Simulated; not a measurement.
Li2IF, ordered on the rocksalt lattice (P4/mmm) with 4 atoms a cell, relaxed with r2SCAN: 9 runs, each a construction of maximally localised Wannier functions. The symmetry is P4/mmm (No. 123, tetragonal); a = 3.888 Å, c = 5.178 Å in the conventional setting, 19.57 Å³ an atom. F is surrounded by 6 Li at 2.59–2.75 Å; Li is surrounded by 2 F at 2.59 Å and 4 I at 2.75 Å; I is surrounded by 6 Li at 2.59–2.75 Å; Li is surrounded by 2 I at 2.59 Å and 4 F at 2.75 Å. The cell comes from a prototype generator: it can be a known phase or a hypothetical one. Spin polarisation is off.

```yaml
crystal:
  lattice:
    - [3.88842, 0.00000, 0.00000]
    - [0.00000, 3.88842, 0.00000]
    - [0.00000, 0.00000, 5.17753]
  atoms:
    - { symbol: F, position: [0.00000, 0.00000, 0.00000] }
    - { symbol: Li, position: [0.00000, 0.00000, 0.50000] }
    - { symbol: I, position: [0.50000, 0.50000, 0.50000] }
    - { symbol: Li, position: [0.50000, 0.50000, 0.00000] }
```

Windows count from the top of the filled bands; a dash means that no such window was set (without an outer window there is no disentanglement). Rows marked drawn have settings drawn at random (some not listed).

```tsv
functional	SCF mesh	trial orbitals	functions	mesh	window (eV)	frozen (eV)	settings	Ω total (Å²)	Ω invariant (Å²)	largest spread (Å²)	least projectability	interpolation miss of the model's filled bands (eV, to the nearest computed level)
PBE	6×6×4	F s, F p, I s, I p	8	6×6×4	–	–	chosen	8.58	6.98	1.63	0.96	0.011
PBE	6×6×4	F p, I p	6	4×4×4	–	–	chosen	8.21	8.19	2.04	0.95	0.047
r2SCAN	6×6×4	F s, F p, I s, I p	8	4×4×4	–	–	chosen	8.16	6.57	1.55	0.96	0.041
r2SCAN	6×6×4	F p, I p	6	4×4×4	–	–	chosen	8.04	8.02	2.01	0.95	0.037
HSE06	4×4×4	F s, F p, I s, I p	8	4×4×4	–	–	chosen	8.13	6.53	1.55	0.97	–
PBE	6×6×4	Li s, F p, I p	8	4×4×4	-21.0 to +17.4	–	drawn	10.65	10.58	2.35	0.65	0.951
```

Question: Estimate from these rows what the further settings give.
```tsv
functional	SCF mesh	trial orbitals	functions	mesh	window (eV)	frozen (eV)	settings
PBE	6×6×4	F s, F p, I s, I p	8	4×4×4	–	–	chosen
PBE	6×6×4	F s, F p, I s, I p (plain search)	8	4×4×4	–	–	drawn
PBE	6×6×4	F s, F p, I s, I p	8	4×4×2	–	–	chosen
```

Answer:
```tsv
functional	SCF mesh	trial orbitals	functions	mesh	window (eV)	frozen (eV)	settings	Ω total (Å²)	Ω invariant (Å²)	largest spread (Å²)	least projectability	interpolation miss of the model's filled bands (eV, to the nearest computed level)
PBE	6×6×4	F s, F p, I s, I p	8	4×4×4	–	–	chosen	8.34	6.76	1.58	0.96	0.049
PBE	6×6×4	F s, F p, I s, I p (plain search)	8	4×4×4	–	–	drawn	9.79	6.76	2.04	0.96	0.044
PBE	6×6×4	F s, F p, I s, I p	8	4×4×2	–	–	chosen	8.11	6.55	1.52	0.96	0.061
```

For F s, F p, I s, I p with PBE the spread goes 8.11 Å² (4×4×2), 8.34 Å² (4×4×4), 8.58 Å² (6×6×4): finite differences on a coarse mesh understate it.

No spin-orbit coupling is included; it can move band edges with weight on the heavy atoms by tenths of an eV.

Timing: 9 timed runs behind this (inputs of 4 atoms) took 4.7 s to 3.1 min of wall time each (median 8.7 s), on 4 threads of Intel Xeon at 2.5 GHz (Skylake/Cascade Lake). Launch command: `dft run input.yaml --threads 4 --pin off --max-ram 3686MiB --backend cpu --events-out ev --progress --plain --runs-dir out`. The hosts were shared, and the program was a development build.
